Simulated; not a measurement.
Start of a relaxation of HfMgO:

Space group R3m:H (No. 160). a = 4.361 Å, b = 4.361 Å, c = 8.545 Å, α = 90.00°, β = 90.00°, γ = 120.00°
```csv
atom,site,symmetry,x,y,z
Mg,3a,3m,0.3333,0.6667,0.0240
Hf,3a,3m,0.3333,0.6667,0.6630
O,3a,3m,0.3333,0.6667,0.1620
```

Level of theory: DFT PBE, scalar-relativistic, plane waves, PAW. Cutoff 420 eV, Gaussian smearing, Γ-centred meshes. Cell and atoms relax first on a coarse mesh and then on a finer one. In between, the cell is made exact in the group found at 0.06 Å. In metals the finer mesh still leaves noise of several meV/atom or more. The steps can't lower the symmetry of their start. No spin polarisation.

A guess keeps its type if space group and coordination stay and the shape of the cell changes little (axis ratios within about 15 %, angles within 6°); the volume may change.

Question: Will the relaxed cell still be of the starting type?

Answer: It doesn't keep its type. The symmetry stays R3m (No. 160). The volume per atom grows by 22.2 %, from 15.6 to 19.1 Å³. The shortest distance goes from 1.18 Å (Mg–O) to 1.87 Å (Hf–O). The ratio c/a of the conventional cell changes by a factor of 0.69. Counting neighbours within 15 % of an atom's shortest distance, the start has Hf 9, Mg 1, O 1 and the end Hf 1, Mg 1, O 2. In detail, at the end Mg is surrounded by 1 O at 1.98 Å, 3 O at 3.08 Å and 7 Hf at 3.18–3.39 Å; Hf is surrounded by 1 O at 1.87 Å, 3 O at 3.09 Å and 7 Mg at 3.18–3.39 Å; O is surrounded by 1 Hf at 1.87 Å and 1 Mg at 1.98 Å.

```cif
data_structure
_symmetry_space_group_name_H-M 'R3m:H'
_symmetry_Int_Tables_number 160
_cell_length_a 5.2835
_cell_length_b 5.2835
_cell_length_c 7.1145
_cell_angle_alpha 90.000
_cell_angle_beta 90.000
_cell_angle_gamma 120.000
_cell_volume 171.99
loop_
_atom_site_label
_atom_site_type_symbol
_atom_site_symmetry_multiplicity
_atom_site_Wyckoff_symbol
_atom_site_fract_x
_atom_site_fract_y
_atom_site_fract_z
_atom_site_occupancy
Mg1 Mg 3 a 0.33333 0.66667 0.00962 1
Hf1 Hf 3 a 0.33333 0.66667 0.55097 1
O1 O 3 a 0.33333 0.66667 0.28841 1
```

The zero of energy is the elements' standard structures at the same level (O₂ as a molecule); no fitted shifts are applied.

Question: At what energy does it end?

Answer: −0.75 eV/atom.

The last run used a 12×12×12 mesh for its 3-atom cell and Gaussian smearing of 0.10 eV. These runs have no spin–orbit coupling, which can matter for Hf. A structure relaxed within its symmetry needn't be a true minimum. Another cell of HfMgO relaxed alike, in P4/nmm, lies 0.74 eV/atom lower, so this cell isn't the stable form at this level.

Wall time of the runs, where recorded: PBE single point (3 atoms), 4.3 s; PBE cell relaxation (3 runs, 3 to 6 atoms), 81 s to 3.3 min each. They ran on one thread of Intel Xeon Platinum 8259CL (Skylake/Cascade Lake). Launch command: `dft run input.yaml --threads 1 --pin off --max-ram 2560MiB --backend cpu --events-out ev --progress --plain --runs-dir out`. This isn't a like-for-like benchmark. The hosts were shared with other jobs. The program was a development build.
